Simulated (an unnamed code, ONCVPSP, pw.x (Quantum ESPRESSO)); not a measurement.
**Equation-of-state test of one ONCV potential (niobium (Nb))**

```json
{"Element": "niobium", "Generator": "ONCVPSP 4.0.1.1 (patched build)", "Type": "optimised norm-conserving Vanderbilt (ONCV)", "Functional": "PBEsol", "Relativity": "scalar-relativistic", "Frozen core": "[Ar] 3d10", "Valence charge": "13", "Reference configuration": "4s2 4p6 4d4 5s1", "Partial waves": "4s+5s: rc 1.80 bohr, ncon 4, nbas 7, qcut 6.4 1/bohr, 2 projectors; 4p: rc 1.95 bohr, ncon 5, nbas 8, qcut 8.9 1/bohr, 3 projectors, debl 3.3 Ha; 4d: rc 2.70 bohr, ncon 4, nbas 9, qcut 4.9 1/bohr, 2 projectors, debl 1.6 Ha", "Local potential": "polynomial inside 1.35 bohr (lpopt 4, dvloc0 0 Ha)", "Core correction": "none"}
```

Atomic tests: cutoffs needed: 23 Ha and 28 Ha (the cutoffs (Ha) at which the residual kinetic energy of the hardest occupied pseudo-wave falls to 1 and 0.1 mHa per electron); ghost test: no bound ghost flagged; GHOST(+) flagged for d at 445.7 eV; configuration tests: 1 of 4 tests not solved or not reliable.

Crystal test: bcc Nb in pw.x 7.5, no spin, 14³ k-points, Fermi–Dirac smearing 0.01 Ry, cutoffs 70/280 Ry. The reference is all-electron LAPW (unnamed code) with the same functional, mesh and smearing; V0 and B0 come from Birch–Murnaghan fits to the pressures at five volumes. Errors are pseudo minus all-electron; Δ is the rms difference of the E(V) curves that follow from these fits, minima aligned, over ±6 % about the mean V0. Mesh and smearing are coarse, so the numbers serve the comparison and aren't converged zero-temperature values; the lattice is a test structure that the element need not adopt.

All-electron: a0 = 3.275 Å (V0 = 17.57 Å³/atom), B0 = 179.2 GPa.

Q: How far does the potential miss the all-electron equation of state?

A: mean pressure error (GPa): +1.17; a0 (Å): 3.282; a0 error (%): +0.22; B0 error (%): -1.8; Δ (meV/atom): 4.5. Atomic configuration tests: 1 of 4 tests not solved or not reliable.

```
V (Å³/atom)  P all-electron (GPa)  P pseudo (GPa)
     16.688                 10.05           11.24
     17.127                  4.74            5.93
     17.566                 -0.00            1.18
     18.005                 -4.24           -3.08
     18.444                 -8.02           -6.90
```

Q: At the middle volume, how do free energy and pressure move when the wave cutoff is lowered (ecutrho kept at four times it)?

A:

| cutoff (Ry) | shift of F (meV/atom) | shift of P (GPa) |
| --- | --- | --- |
| 32 | +1233.3 | -26.30 |
| 42 | +320.1 | -13.08 |
| 56 | +21.0 | -1.62 |

The run at the middle volume (104 k-points, 8 iterations) took about 16 s on one core of a shared host (Intel(R) Xeon(R) Platinum 8488C, 96 threads, 744 GiB, load 30).
